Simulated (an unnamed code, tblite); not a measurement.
GeICl: GFN1-xTB, run from Python

These are simulated results from tblite 0.8.0, not measurements. The cell was built from a prototype and was relaxed with r2SCAN in plane waves (unnamed code). It may be hypothetical. It is a single sheet, repeated along a and b, with vacuum along c. All runs are without spin polarisation.

The sheet's in-plane cell has a = 4.106 Å, b = 4.106 Å (γ = 120.0°), and its outermost atoms lie 3.16 Å apart along the normal. Around Ge lie 3 Cl at 2.72 Å and 3 I at 2.99 Å; around Cl lie 3 Ge at 2.72 Å; around I lie 3 Ge at 2.99 Å.

tblite solves periodic systems at the zone centre alone, so the script builds a cluster of 3×3×1 conventional cells (27 atoms), which folds in a coarse mesh of k points.

The script, run.py:

```python
import json
from ase import Atoms
from ase.build import make_supercell
from ase.units import Bohr, GPa, Hartree
from tblite.interface import Calculator

atoms = Atoms(['Ge', 'Cl', 'I'],
              cell=[[4.1060464, 0.0, 0.0], [-2.0530232, 3.55594049, 0.0], [0.0, 0.0, 29.53925744]],
              scaled_positions=[[0.0, 0.0, 0.310202141], [0.333333333, 0.666666667, 0.355393052], [0.666666667, 0.333333333, 0.248442679]],
              pbc=True)
cluster = make_supercell(atoms, [[3, 0, 0], [0, 3, 0], [0, 0, 1]])
calc = Calculator('GFN1-xTB', cluster.numbers, cluster.positions / Bohr, lattice=cluster.cell[:] / Bohr, periodic=cluster.pbc)
calc.set('temperature', 0.02 / Hartree)
calc.set('max-iter', 150)
res = calc.singlepoint()
levels = res.get('orbital-energies') * Hartree
nv = round(res.get('orbital-occupations').sum() / 2)
cells = len(cluster) // len(atoms)
out = {'energy_per_cell': res.get('energy') * Hartree / cells, 'homo': levels[nv - 1], 'lumo': levels[nv],
       'stress': (-res.get('virial') * Hartree / cluster.get_volume() / GPa).tolist(), 'charges': res.get('charges')[:len(atoms)].tolist(), 'electrons': 2 * nv / cells}
json.dump(out, open('results.json', 'w'))
for key, value in out.items():
    print(key, value)
```

Command: `python run.py`.

Output:

```
------------------------------------------------------------
  cycle        total energy    energy error   density error
------------------------------------------------------------
      1     -89.40721408782  -8.9315390E+01   4.1125817E-01
      2     -89.45398333870  -4.6769251E-02   1.7573719E-01
      3     -88.49153851560   9.6244482E-01   2.1870949E-01
      4     -89.53582747650  -1.0442890E+00   9.1366927E-02
      5     -89.67385468389  -1.3802721E-01   1.3384151E-02
      6     -89.67305154659   8.0313731E-04   8.9971005E-03
      7     -89.67406160746  -1.0100609E-03   9.6032430E-04
      8     -89.67406432994  -2.7224784E-06   1.2114041E-03
      9     -89.67406554142  -1.2114841E-06   1.2132640E-03
     10     -89.67407907638  -1.3534956E-05   5.6940637E-04
     11     -89.67408294492  -3.8685445E-06   3.6559256E-05
     12     -89.67408296323  -1.8303041E-08   8.6214708E-06
------------------------------------------------------------

energy_per_cell -271.12845421038764
homo -10.069402877400012
lumo -7.460908219019117
stress [[0.026568420791286275, -3.5961818211093446e-05, -3.185393255857963e-07], [-3.596181821107782e-05, 0.02653095397194099, -1.5323474717786127e-06], [-3.1853932558335824e-07, -1.5323474717746373e-06, -0.4246797751520518]]
charges [0.4765263160832776, -0.34738932416421153, -0.12914477605635968]
electrons 18.0
```

The cycle table is in hartree for the whole cluster, and the lines after it are in eV (the energy for one cell). The printed stress is in GPa and positive in compression, and the pressure is its mean diagonal, here averaged over the vacuum too.

GFN1-xTB gives a gap of 2.61 eV. On the same cell, plane-wave PBE (unnamed code, 12×12×1 k points and the special points) gives a gap of 2.56 eV and r2SCAN a gap of 2.88 eV; on shared hosts these took about 26 and 69 core-seconds on the 3-atom cell. Spin-orbit coupling, left out in all these runs, can cut or reorder the gap by tenths of an eV, up to about 1 eV with Pb or Bi. xTB was fitted to molecules, so gaps, charges and pressures of solids can be far off, and the gap also depends on the size of the cluster.

xTB was fitted mostly to molecules, and a small cluster samples few k points, so gaps, pressures and kinks along a curve can be far from a solid's.

No spin-orbit coupling is included; it can move band edges with weight on the heavy atoms by tenths of an eV.
